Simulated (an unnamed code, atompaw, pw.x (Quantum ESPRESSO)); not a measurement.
## From atom to crystal: PAW (atompaw) potential for Zn

- Element: zinc
- Generator: atompaw 4.2.0.5
- Type: PAW
- Functional: LDA (PW92)
- Relativity: scalar-relativistic
- Frozen core: [Ar]
- Valence charge: 12
- Reference configuration: 3d10 4s1.75 4p0.25
- Partial waves: 4s (bound); 4s channel at 0.5 Ry; 4p (bound); 4p channel at 2.4 Ry; 3d (bound); 3d channel at 4.3 Ry
- Local potential: bessel scheme, radius 2.80 bohr
- Core correction: smooth core density matched at 2.40 bohr
- Augmentation charge: sinc compensation charge, radius 3.00 bohr; PAW radius 3.00 bohr; waves and projectors: bloechl

Crystal test: fcc Zn in pw.x 7.5, no spin, 15³ k-points, Fermi–Dirac smearing 0.01 Ry, cutoffs 40/400 Ry. The reference is all-electron LAPW (unnamed code) with the same functional, mesh and smearing; V0 and B0 come from Birch–Murnaghan fits to the pressures at five volumes. Errors are pseudo minus all-electron; Δ is the rms difference of the E(V) curves that follow from these fits, minima aligned, over ±6 % about the mean V0. Mesh and smearing are coarse, so the numbers serve the comparison and aren't converged zero-temperature values; the lattice is a test structure that the element need not adopt.

```tsv
V (Å³/atom)	P all-electron (GPa)	P pseudo (GPa)
12.857	5.75	108.77
13.196	2.62	90.23
13.534	-0.06	74.68
13.872	-2.36	61.68
14.211	-4.32	50.42
```

All-electron: a0 = 3.782 Å (V0 = 13.53 Å³/atom), B0 = 99.4 GPa.

Pseudopotential: mean pressure error (GPa): +76.83. The pressure does not cross zero within the volumes sampled, so no fit is given. The largest radius (3.00 bohr) exceeds half the bond length (2.53 bohr), so the spheres overlap, which is one possible source of error among others. This is a poor potential for the solid.

Problem. At the middle volume, how do free energy and pressure move when the wave cutoff is lowered (ecutrho held at 400 Ry)?

Solution.

| cutoff (Ry) | shift of F (meV/atom) | shift of P (GPa) |
| --- | --- | --- |
| 18 | +1943.9 | -86.30 |
| 24 | +154.6 | -7.36 |
| 32 | +7.6 | -0.69 |

The run at the middle volume (120 k-points, 9 iterations) took about 16 s on one core of a shared host (Intel(R) Xeon(R) Platinum 8488C, 192 threads, 1488 GiB, load 62).
